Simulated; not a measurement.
# VN: settings compared

Launch command:

```bash
dft run input.yaml --threads 1 --pin off --max-ram 2560MiB --backend cpu --events-out ev --progress --plain --runs-dir out
```

The input file (plane waves):

```yaml
crystal:
  lattice:
    - [2.07528624, 2.07528624, 0.0]
    - [-2.07528624, 2.07528624, 0.0]
    - [0.0, 0.0, 4.15057249]
  atoms:
    - { symbol: V, position: [0.0, 0.0, 0.0], spin: 0.5 }
    - { symbol: V, position: [0.5, 0.5, 0.5], spin: -0.5 }
    - { symbol: "N", position: [0.0, 0.0, 0.5] }
    - { symbol: "N", position: [0.5, 0.5, 0.0] }
kpoints:
  mp_grid: { grid: [6, 6, 4], shift: [0, 0, 0] }
magnetization:
  spin_polarized: true
scf:
  occupations: { method: fermi_dirac, width: 0.0208 }
hamiltonian:
  pseudopotentials: { kind: paw }
  xc: pbe
basis:
  ecutwfc: 420
output:
  forces: true
  stress: true
  eigenvalues: true
  write_density: true
  write_potential: true
  elf: true
  volumetric_format: npy
relax:
  max_steps: 40
  cell: {}
```

Origin of the cell: a known structure type with other elements, at an estimated volume, so it need not be a known compound.

Output of this run (shortened):

```
SCF iter   1: F=—  HF=-6597.513380 eV  Δρ=4.37e-2  dr2=3.04e0  dr2_m=1.60e-2  M=0.000 μB ∫|m|=0.843 μB
SCF iter   2: F=—  HF=-6596.060119 eV  Δρ=1.93e-2  dr2=4.74e-1  dr2_m=7.54e-3  M=0.000 μB ∫|m|=0.860 μB  defer=10
SCF iter   3: F=—  HF=-6596.126453 eV  Δρ=1.31e-2  dr2=1.04e-1  dr2_m=3.74e-3  M=0.000 μB ∫|m|=0.893 μB  defer=10
SCF iter   4: F=—  HF=-6596.654689 eV  Δρ=7.80e-3  dr2=7.46e-3  dr2_m=1.74e-2  M=0.000 μB ∫|m|=1.121 μB  defer=9
SCF iter   5: F=—  HF=-6596.657503 eV  Δρ=6.31e-3  dr2=3.71e-3  dr2_m=1.17e-2  M=0.000 μB ∫|m|=1.225 μB  defer=9
[… 2 lines left out …]
SCF iter   8: F=—  HF=-6596.662203 eV  Δρ=1.61e-4  dr2=2.78e-5  dr2_m=1.12e-6  M=0.000 μB ∫|m|=1.439 μB  defer=8
SCF iter   9: F=—  HF=-6596.662115 eV  Δρ=6.76e-5  dr2=8.33e-7  dr2_m=1.21e-6  M=0.000 μB ∫|m|=1.437 μB  defer=8
SCF iter  10: F=—  HF=-6596.662116 eV  Δρ=1.75e-5  dr2=3.36e-7  dr2_m=1.62e-8  M=0.000 μB ∫|m|=1.438 μB  defer=8
SCF iter  11: F=—  HF=-6596.662116 eV  Δρ=3.56e-6  dr2=4.17e-9  dr2_m=3.08e-9  M=0.000 μB ∫|m|=1.438 μB  defer=8
SCF iter  12: F=-6596.662116 eV  HF=-6596.662116 eV  Δρ=5.96e-7  dr2=4.38e-10  dr2_m=2.23e-12  M=0.000 μB ∫|m|=1.438 μB
relax step   1: F+E_penalty+E_count = -6596.662116 eV  Δ(F+E_penalty+E_count) = +0.000e0 eV  max|allowed force component| = 0.0 eV/Å  Δτ_max = 0.0000 Å  P = -4.837 GPa  Ω = 35.751 Å³  (12 SCF […]
relax step   2: F+E_penalty+E_count = -6596.676583 eV  Δ(F+E_penalty+E_count) = -1.447e-2 eV  max|allowed force component| = 0.0 eV/Å  Δτ_max = 0.0000 Å  P = -1.540 GPa  Ω = 35.355 Å³  energy […]
relax step   3: F+E_penalty+E_count = -6596.681016 eV  Δ(F+E_penalty+E_count) = -4.433e-3 eV  max|allowed force component| = 0.0 eV/Å  Δτ_max = 0.0000 Å  P = +0.432 GPa  Ω = 35.146 Å³  energy […]
relax step   4: F+E_penalty+E_count = -6596.680917 eV  Δ(F+E_penalty+E_count) = +9.820e-5 eV  max|allowed force component| = 0.0 eV/Å  Δτ_max = 0.0000 Å  P = +0.064 GPa  Ω = 35.189 Å³  energy […]
relax step   5: F+E_penalty+E_count = -6596.680891 eV  Δ(F+E_penalty+E_count) = +2.669e-5 eV  max|allowed force component| = 0.0 eV/Å  Δτ_max = 0.0000 Å  P = +0.001 GPa  Ω = 35.197 Å³  energy […]
relax step   6: F+E_penalty+E_count = -6596.679090 eV  Δ(F+E_penalty+E_count) = +1.800e-3 eV  max|allowed force component| = 0.0 eV/Å  Δτ_max = 0.0000 Å  P = -0.084 GPa  Ω = 35.197 Å³  stress off target by 1.11e-1 GPa […]
relax step   7: F+E_penalty+E_count = -6596.679128 eV  Δ(F+E_penalty+E_count) = -3.747e-5 eV  max|allowed force component| = 0.0 eV/Å  Δτ_max = 0.0000 Å  P = -0.002 GPa  Ω = 35.187 Å³  energy […]
relax step   8: F+E_penalty+E_count = -6596.679128 eV  Δ(F+E_penalty+E_count) = -1.000e-11 eV  max|allowed force component| = 0.0 eV/Å  Δτ_max = 0.0000 Å  P = -0.003 GPa  Ω = 35.187 Å³  stress off target by 6.99e-3 GPa […]
SCF 8 converged in 3 iterations: F = -6596.679128 eV  dr2 = 2.06e-13
basis re-selected at this cell: Δ(F+E_penalty+E_count) = -1.000e-11 eV, ΔP = -0.001 GPa vs the last step (what re-selecting the basis moved, of the pressure what is left beyond the Pulay corr […]
SCF converged after 3 iterations
Magnetization: 0.0000 μB (18.0000 up, 18.0000 down)
Absolute magnetization: 1.4571 μB (∫|ρ↑−ρ↓|, with the PAW one-centre terms)
Spin contamination: 0.4841 ħ² per cell (⟨S²⟩ above its minimum at these occupations)
Per-site moments (μB) at R_I (Å): [(0.566591, 0.847414), (-0.566591, 0.847414), (0.016838, 0.847414), (-0.016838, 0.847414)]
Free energy (F): -6596.679128 eV
Harris-Foulkes:  -6596.679128 eV  (|F-HF|=9.09e-13)
Internal energy: -6596.676892 eV  (E = F + TS)
E sigma→0 (E₀):  -6596.678010 eV
Entropy (-TS):   -0.002236 eV (-0.559 meV/atom)
Fermi energy:    18.340554 eV
--- Per-component energies (eV) ---
  E_band       = -208.730514
  E_kinetic    = 938.808101
  E_local      = -1922.655334  (includes V_loc(G=0)·N_el)
  E_nonlocal   = -2.390018
  E_hartree    = 848.174119
  E_xc         = -383.284589
  E_vxc        = -486.703012  (∫ρ·V_xc dr)
  E_paw        = -2479.193528  (= ΣΔE_a)
  E_vpaw       = -432.139200  (= ΣTr[D̂ρ^β])
  E_aug_tail   = 0.000695  (compensation charges beyond the density's cutoff)
  E_ewald      = -3596.136339
  E_smearing   = -0.002236  (= −TS)
  Σ components = -6596.679128   (vs F -6596.679128, Δ=0.00e0)
--- Forces (eV/Å), atoms counted from 1 ---
  atom   1  V      0.000000     0.000000     0.000000
  atom   2  V      0.000000    -0.000000     0.000000
  atom   3  N     -0.000000    -0.000000     0.000000
  atom   4  N      0.000000     0.000000     0.000000
  max |Σ_I F_I| component: 0.0 eV/Å
--- Stress (GPa, compression-positive) ---
       -0.001476       0.000000       0.000000
        0.000000      -0.001476       0.000000
        0.000000       0.000000      -0.006987
  P = ⅓ Tr σ = -0.0033 GPa (-0.033 kbar)
--- Relaxed structure (6 steps of the walk, 6 accepted, 2 SCFs on fresh bases) ---
  F+E_penalty+E_count = -6596.679128 eV   max|allowed force component| = 0.0 eV/Å   (the final SCF, on the basis selected at the relaxed cell)
  cell:  # Å, volume = 35.1874 Å³
    - [2.054337, 2.054337, 0.0]
    - [-2.054337, 2.054337, 0.0]
    - [0.0, 0.0, 4.168828]
  atoms:
    - { symbol: V, position: [0.0, 0.0, 0.0] }
    - { symbol: V, position: [0.5, 0.5, 0.5] }
    - { symbol: N, position: [0.0, 0.0, 0.5] }
    - { symbol: N, position: [0.5, 0.5, 0.0] }
```

The same input was run again with these changes:

1. `scf.lower_state_search` default → full
2. `magnetization` { spin_polarized: true } → { spin_polarized: true } (starts: ferro); typed moments: V1 0.5, V2 0.5, N3 3, N4 1
3. `scf.occupations.width` 0.0208 → 0.05; `scf.mixing.algorithm` default → anderson; `scf.mixing.beta` default → 0.1; `scf.mixing.ndim` default → 4
4. `scf.mixing.preconditioner` default → kerker_dos

```csv
run,end,SCF iterations,volume (Å³/atom),max force component (eV/Å),moment (μB),ΔE(σ→0) (meV/atom)
base,converged,54,8.80,0.000,0.00,0
1,converged,67,8.80,0.000,0.00,0.00
2,converged,81,8.80,0.000,0.00,0.00
3,converged,105,8.79,0.000,0.00,0.90
4,converged,55,8.80,0.000,0.00,0.00
```

Energies are compared only where functional, datasets, charge and starting cell are the same.

Caveats of the base run: one start, so the magnetic state may not be the lowest; the k mesh is coarse if the cell is a metal; the relaxation held the start's symmetry, so the end may be a saddle point.

Run 1: the end state was compared with a single point and may differ.
Run 2: a starting moment was lost.

The base run took 14 s on 1 thread of Intel(R) Xeon(R) 6975P-C (Granite Rapids) (shared host), peak memory 0.47 GiB, from the program's own first density.
